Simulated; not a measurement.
# SnO2: the cost of one run

Computed with an electronic-structure code (DFT PBE+D3(BJ), scalar-relativistic, plane waves, PAW, unless a step's input says otherwise).

20 further runs of the same task are left out: 20 set aside as unsound or not needed.

## Step 1: The system as given

Symmetry: P-6m2, No. 187, hexagonal system. The conventional cell has a = 3.008 Å, b = 3.008 Å, c = 32.000 Å, α = 90.00°, β = 90.00°, γ = 120.00°. Sn (site symmetry -6m2) has 6 O at 2.06 Å as nearest neighbours. Around O (site symmetry 3m) lie 3 Sn at 2.06 Å.

Coordinates:

```xyz
3
Lattice="3.0080 0.0000 0.0000 -1.5040 2.6050 0.0000 0.0000 0.0000 32.0000" Properties=species:S:1:pos:R:3 pbc="T T T"
Sn    0.0000    0.0000   16.0000
O     0.0000    1.7367   17.1025
O     0.0000    1.7367   14.8975
```

This is the geometry of the first run shown, built on a cell relaxed beforehand with the same method.

## Step 2: The scan

Atoms count from 1 in the order of the input.

The lattice constant and the thickness of a sheet are varied, nothing relaxed.

- lattice constant a of the sheet (both vectors scaled alike): 7 values from 2.843 to 3.337 Å
- thickness: height of O2 above O3, all heights scaled alike: 7 values from 2.205 to 2.717 Å

Nothing else is relaxed. Points are written as (first, second).

## Step 3: The run at (3.008 Å, 2.205 Å)

The sheet is isolated along c: the input cuts the Coulomb interaction between periodic copies.

input.yaml reads:

```yaml
crystal:
  lattice:
    - [3.008, 0.0, 0.0]
    - [-1.504, 2.6050044146, 0.0]
    - [0.0, 0.0, 32.0]
  atoms:
    - { symbol: Sn, position: [0.0, 0.0, 0.5] }
    - { symbol: O, position: [0.3333333333, 0.6666666667, 0.534453125] }
    - { symbol: O, position: [0.3333333333, 0.6666666667, 0.465546875] }
  periodic: [true, true, false]
basis:
  ecutwfc: 420
kpoints:
  mp_grid: { grid: [12, 12, 1] }
hamiltonian:
  xc: pbe
  pseudopotentials: { kind: paw, paw: { folder: soft_1 } }
  dispersion: d3bj
scf:
  occupations: { method: gaussian, width: 0.02 }
output:
  forces: true
  stress: true
  eigenvalues: true
```

Launch:

```
> dft run input.yaml --threads 1 --pin off --max-ram 3072MiB --backend cpu --events-out ev --progress --plain --runs-dir out
```

Q: Estimate wall time and peak memory on 1 thread of Arm Neoverse V1, shared host.

About 9.4 s, with a peak of 0.41 GiB.
